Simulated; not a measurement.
Computed with DFT PBE, scalar-relativistic, plane waves, PAW. Settings: cutoff 420 eV, Γ-centred meshes spaced at most about 0.3 Å⁻¹, and about 0.25 Å⁻¹ or finer for metals (2π included), Gaussian smearing. No spin polarisation.

Each guess is relaxed in cell and atoms at zero pressure, on a coarse mesh first where it starts far from rest and then on a converged one. The steps can't lower the symmetry of the start, but it can rise. Energies are static (0 K, no zero-point motion).

Two unrelaxed guesses for Ir2Ru:

A.

Space group P-6m2 (No. 187). a = 2.710 Å, b = 2.710 Å, c = 13.150 Å, α = 90.00°, β = 90.00°, γ = 120.00°
```
atom  site  symmetry       x       y       z
  Ru    2i       3m. 0.6667  0.3333  0.3333
  Ir    2h       3m. 0.3333  0.6667  0.8333
  Ir    1d      -6m2  0.3333  0.6667  0.5000
  Ir    1e      -6m2  0.6667  0.3333  0.0000
```

B.

Space group P-3m1 (No. 164). a = 2.701 Å, b = 2.701 Å, c = 6.616 Å, α = 90.00°, β = 90.00°, γ = 120.00°
```csv
atom,site,symmetry,x,y,z
Ru,1b,-3m.,0.0000,0.0000,0.5000
Ir,2d,3m.,0.6667,0.3333,0.1667
```

Question: Where do they end, and which end is lower?

Answer: B ends lower, by 17 meV/atom. A: P-6m2 at 13.9 Å³/atom → P-6m2 at 14.3 Å³/atom; B: P-3m1 at 13.9 Å³/atom → P-3m1 at 14.3 Å³/atom. Counting all near atoms (those within 1.25 times the shortest distance at each site), the end of A and the end of B both have Ru 12, Ir 12. End of A. Conventional cell: a = 2.742 Å, c = 13.156 Å. Around Ru lie 6 Ir at 2.67–2.69 Å and 6 Ru at 2.74 Å; around Ir on a site of symmetry -6m2 lie 12 Ir at 2.74–2.75 Å; Ir on a site of symmetry 3m has 3 Ru at 2.67 Å and 9 Ir at 2.74–2.75 Å; 1 more site not described. End of B. Conventional cell: a = 2.721 Å, c = 6.674 Å. Ru is surrounded by 6 Ir at 2.69 Å and 6 Ru at 2.72 Å; Ir is surrounded by 3 Ru at 2.69 Å and 9 Ir at 2.72–2.78 Å.

Cells without such a test can be saddle points. Shaken at random and relaxed again, the end of B came back. For metals, differences of a few meV/atom aren't resolved. These runs have no spin–orbit coupling, which can matter for Ir.
